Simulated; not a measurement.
## What a trial cell of SnGe3Te4 relaxes into

Theory: DFT PBE, scalar-relativistic, plane waves, PAW. Cutoff 420 eV, Gaussian smearing, Γ-centred meshes. Cell and atoms relax first on a coarse mesh, the cell is then made exact in the group found at 0.06 to 0.08 Å, and last on a converged mesh; the steps can't lower the symmetry of their start. No spin polarisation.

A trial structure of SnGe3Te4 was built thus: species swapped into a database cell of Er4SiNi3 (Pmm2, No. 25), with Te on the Er sites, Sn on the Si sites and Ge on the Ni sites. The dimensions are guesses.

```
CELL_PARAMETERS angstrom
4.50311 0.00000 0.00000
0.00000 4.66249 0.00000
0.00000 0.00000 11.95602
ATOMIC_POSITIONS crystal
Sn 0.50000 0.50000 0.06738
Ge 0.00000 0.50000 0.57039
Ge 0.00000 0.00000 0.42998
Ge 0.50000 0.00000 0.93103
Te 0.50000 0.50000 0.36176
Te 0.00000 0.50000 0.85642
Te 0.00000 0.00000 0.14216
Te 0.50000 0.00000 0.64087
```

Energies over the elements count from the elements' standard structures at the same level, with no fitted energy shifts. The references include grey tin.

Question: Which structure results?

Answer: The symmetry stays Pmm2 (No. 25). The volume per atom shrinks by 2.2 %, from 31.4 to 30.7 Å³. The shortest distance goes from 2.84 Å (Sn–Ge) to 2.72 Å (Ge–Te). Conventional cell: a = 4.343 Å, b = 4.391 Å, c = 12.870 Å. Around Sn lie 5 Te at 2.93–3.09 Å; Ge on its first site has 1 Te at 2.72 Å and 4 Te at 3.10 Å; Ge on its second site has 1 Te at 2.74 Å and 4 Te at 3.10 Å; Ge on its third site is surrounded by 1 Te at 2.72 Å and 4 Te at 3.10 Å; Te on its first site has 1 Sn at 2.93 Å and 4 Ge at 3.10 Å; 3 more sites not described.

```xyz
8
Lattice="4.3432 0.0000 0.0000 0.0000 4.3905 0.0000 0.0000 0.0000 12.8696" Properties=species:S:1:pos:R:3 pbc="T T T"
Sn    2.1716    2.1953    1.8360
Ge    0.0000    2.1953    8.4318
Ge    0.0000    0.0000    4.4583
Ge    2.1716    0.0000   10.9144
Te    2.1716    2.1953    4.7699
Te    0.0000    2.1953   11.1558
Te    0.0000    0.0000    1.7133
Te    2.1716    0.0000    8.1988
```

Question: Give its energy and gap.

Answer: The energy over the elements is −0.075 eV/atom and the gap on the 8×8×4 mesh of the 8-atom cell is 0.34 eV.

The last run used Gaussian smearing of 0.02 eV. Weakly bound directions are ill-defined at this level, which has no dispersion term. These runs have no spin–orbit coupling, which can matter for Te. Kohn–Sham gaps at this level usually fall short of measured ones. The missing spin–orbit coupling can work the other way here. The reference form of Te is held partly by dispersion forces, which this level lacks. Small gaps are read on the mesh alone, and bands can cross between its points. A structure relaxed within its symmetry needn't be a true minimum. Another cell of the same search, in R3m, lies 58 meV/atom lower, so this cell isn't the stable form at this level.

Time and hardware: 4 of the runs behind this (PBE cell relaxation; inputs of 8 atoms) took 6.1 to 12 min of wall time each, on 1 to 4 threads of Intel Xeon at 2.5 GHz (Skylake/Cascade Lake). Launch command of the longest: `dft run input.yaml --threads 1 --pin off --max-ram 2560MiB --backend cpu --events-out ev --progress --plain --runs-dir out`. The hosts were shared, and the program was a development build.
